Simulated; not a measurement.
## KNiO$_{2}$ in the program, single run

Input:

```yaml
crystal:
  lattice:
    - [3.920494, -0.016929, 0.027357]
    - [-0.016929, 3.833947, 0.02643]
    - [0.056766, 0.054844, 7.660098]
  atoms:
    - { symbol: O, position: [0.73618, 0.254859, 0.001612] }
    - { symbol: O, position: [0.249142, 0.721528, 0.992652] }
    - { symbol: K, position: [0.21684, 0.262485, 0.651168] }
    - { symbol: K, position: [0.748045, 0.745237, 0.343161] }
    - { symbol: Ni, position: [0.245348, 0.226759, 0.073741], spin: -1.3 }
    - { symbol: Ni, position: [0.777764, 0.781704, 0.927559], spin: 1.3 }
    - { symbol: O, position: [0.224586, 0.249453, 0.331821], spin: -0.5 }
    - { symbol: O, position: [0.752033, 0.740345, 0.693303], spin: 0.5 }
kpoints:
  mp_grid: { grid: [5, 5, 3], shift: [0.5, 0.5, 0.0] }
magnetization:
  spin_polarized: true
scf:
  occupations: { method: fermi_dirac }
hamiltonian:
  pseudopotentials: { kind: paw }
  xc: lda
basis:
  ecutwfc: 420
output:
  forces: true
  stress: true
  eigenvalues: true
```

Run with:

```bash
dft run input.yaml --threads 1 --pin off --max-ram 2560MiB --backend cpu --events-out ev --progress --plain --runs-dir out
```

Origin of the cell: a cell with some sites substituted, so it need not be a known compound.

The smearing width isn't typed, so it takes its default of 0.1 eV.

Output (shortened):

```
SCF iter   1: F=—  HF=-16759.081905 eV  Δρ=1.07e-1  dr2=3.80e1  dr2_m=3.77e0  M=0.071 μB ∫|m|=0.917 μB  defer=122
SCF iter   2: F=—  HF=-16757.603582 eV  Δρ=3.01e-2  dr2=9.28e0  dr2_m=1.91e-1  M=0.152 μB ∫|m|=2.222 μB  defer=184
SCF iter   3: F=—  HF=-16757.347865 eV  Δρ=1.94e-2  dr2=5.85e0  dr2_m=6.80e-2  M=0.222 μB ∫|m|=2.438 μB  defer=180
SCF iter   4: F=—  HF=-16757.571824 eV  Δρ=1.84e-2  dr2=3.18e0  dr2_m=9.49e-2  M=0.229 μB ∫|m|=2.877 μB  defer=183
SCF iter   5: F=—  HF=-16756.720668 eV  Δρ=2.05e-2  dr2=9.86e-1  dr2_m=1.24e-1  M=0.283 μB ∫|m|=3.371 μB  defer=168
SCF iter   6: F=—  HF=-16756.787985 eV  Δρ=1.77e-2  dr2=6.56e-1  dr2_m=7.89e-2  M=0.032 μB ∫|m|=3.584 μB  defer=166
SCF iter   7: F=—  HF=-16756.943893 eV  Δρ=7.21e-3  dr2=1.28e-1  dr2_m=1.94e-2  M=0.173 μB ∫|m|=3.620 μB  defer=166
SCF iter   8: F=—  HF=-16756.946602 eV  Δρ=5.60e-3  dr2=6.57e-2  dr2_m=9.81e-3  M=0.146 μB ∫|m|=3.613 μB  defer=166
SCF iter   9: F=—  HF=-16756.949788 eV  Δρ=1.80e-3  dr2=2.15e-2  dr2_m=4.51e-4  M=0.172 μB ∫|m|=3.576 μB  defer=166
SCF iter  10: F=—  HF=-16756.948464 eV  Δρ=1.81e-3  dr2=7.62e-3  dr2_m=1.57e-3  M=0.158 μB ∫|m|=3.659 μB  defer=166
SCF iter  11: F=—  HF=-16756.947291 eV  Δρ=5.97e-4  dr2=1.87e-3  dr2_m=1.08e-4  M=0.159 μB ∫|m|=3.629 μB  defer=166
SCF iter  12: F=—  HF=-16756.947614 eV  Δρ=4.98e-4  dr2=7.45e-4  dr2_m=1.02e-4  M=0.151 μB ∫|m|=3.632 μB  defer=166
SCF iter  13: F=—  HF=-16756.947540 eV  Δρ=3.07e-4  dr2=1.29e-4  dr2_m=4.46e-5  M=0.147 μB ∫|m|=3.637 μB  defer=166
SCF iter  14: F=—  HF=-16756.947554 eV  Δρ=2.24e-4  dr2=1.17e-4  dr2_m=1.21e-5  M=0.146 μB ∫|m|=3.635 μB  defer=166
SCF iter  15: F=—  HF=-16756.947533 eV  Δρ=6.13e-5  dr2=8.09e-6  dr2_m=2.73e-7  M=0.146 μB ∫|m|=3.637 μB  defer=166
SCF iter  16: F=—  HF=-16756.947533 eV  Δρ=1.55e-5  dr2=6.89e-7  dr2_m=9.02e-8  M=0.147 μB ∫|m|=3.637 μB  defer=166
SCF iter  17: F=—  HF=-16756.947533 eV  Δρ=2.38e-5  dr2=1.59e-6  dr2_m=1.24e-7  M=0.147 μB ∫|m|=3.637 μB  defer=166
SCF iter  18: F=—  HF=-16756.947533 eV  Δρ=2.76e-5  dr2=1.33e-6  dr2_m=8.30e-8  M=0.147 μB ∫|m|=3.637 μB  defer=166
SCF iter  19: F=—  HF=-16756.947533 eV  Δρ=1.45e-5  dr2=3.76e-7  dr2_m=3.85e-8  M=0.147 μB ∫|m|=3.637 μB  defer=166
SCF iter  20: F=—  HF=-16756.947533 eV  Δρ=7.81e-6  dr2=9.34e-8  dr2_m=1.37e-8  M=0.147 μB ∫|m|=3.637 μB  defer=166
SCF iter  21: F=-16756.947533 eV  HF=-16756.947533 eV  Δρ=4.06e-6  dr2=3.00e-8  dr2_m=3.49e-9  M=0.147 μB ∫|m|=3.637 μB
SCF 1 converged in 21 iterations: F = -16756.947533 eV  dr2 = 3.00e-8
SCF converged after 21 iterations
Magnetization: 0.1467 μB (39.0733 up, 38.9267 down)
Absolute magnetization: 3.6424 μB (∫|ρ↑−ρ↓|, with the PAW one-centre terms)
Spin contamination: 1.4744 ħ² per cell (⟨S²⟩ above its minimum at these occupations)
Per-site moments (μB) at R_I (Å): [(0.025399, 0.790315), (-7.128e-5, 0.798588), (-0.004876, 1.009523), (0.004610, 1.104037), (-1.055352, 0.817036), (1.091119, 0.745761), (-0.469502, 0.817036), (0.468720, 0.745761)]
Free energy (F): -16756.947533 eV
Harris-Foulkes:  -16756.947533 eV  (|F-HF|=2.72e-8)
Internal energy: -16756.717560 eV  (E = F + TS)
E sigma→0 (E₀):  -16756.832546 eV
Entropy (-TS):   -0.229974 eV (-28.747 meV/atom)
Fermi energy:    6.545079 eV
--- Per-component energies (eV) ---
  E_band       = -1158.706277
  E_kinetic    = 1746.952443
  E_local      = -14682.048791  (includes V_loc(G=0)·N_el)
  E_nonlocal   = 1509.974520
  E_hartree    = 6211.542923
  E_xc         = -718.210662
  E_vxc        = -909.896264  (∫ρ·V_xc dr)
  E_paw        = -5192.815979  (= ΣΔE_a)
  E_vpaw       = -1246.790647  (= ΣTr[D̂ρ^β])
  E_aug_tail   = 0.010524  (compensation charges beyond the density's cutoff)
  E_ewald      = -5633.893464
  E_core_change = 1.770927  (= ΣΔE_core)
  E_smearing   = -0.229974  (= −TS)
  Σ components = -16756.947533   (vs F -16756.947533, Δ=0.00e0)
--- Forces (eV/Å), atoms counted from 1 ---
  atom   1  O      0.110634    -0.296626     0.340957
  atom   2  O     -0.100646     0.427612     0.536443
  atom   3  K      0.276406    -0.041298     0.352357
  atom   4  K     -0.163649    -0.027781     0.018938
  atom   5  Ni     0.250208     0.659525     1.407326
  atom   6  Ni    -0.490346    -0.770986    -1.171098
  atom   7  O      0.185427    -0.233926    -2.335987
  atom   8  O     -0.068021     0.283457     0.851013
  max |Σ_I F_I| component: 5.26e-5 eV/Å
--- Stress (GPa, compression-positive) ---
      -10.768811       0.234256      -0.076182
        0.234256     -10.686885      -1.009741
       -0.076183      -1.009741      -8.786808
  P = ⅓ Tr σ = -10.0808 GPa (-100.808 kbar)
```

Caveats: one start, so the magnetic state may not be the lowest; the k mesh is coarse if the cell is a metal.

It ran for 100 s on 1 thread of Intel(R) Xeon(R) Platinum 8259CL CPU @ 2.50GHz (Skylake/Cascade Lake) (shared host), peak memory 0.62 GiB, from the program's own first density.
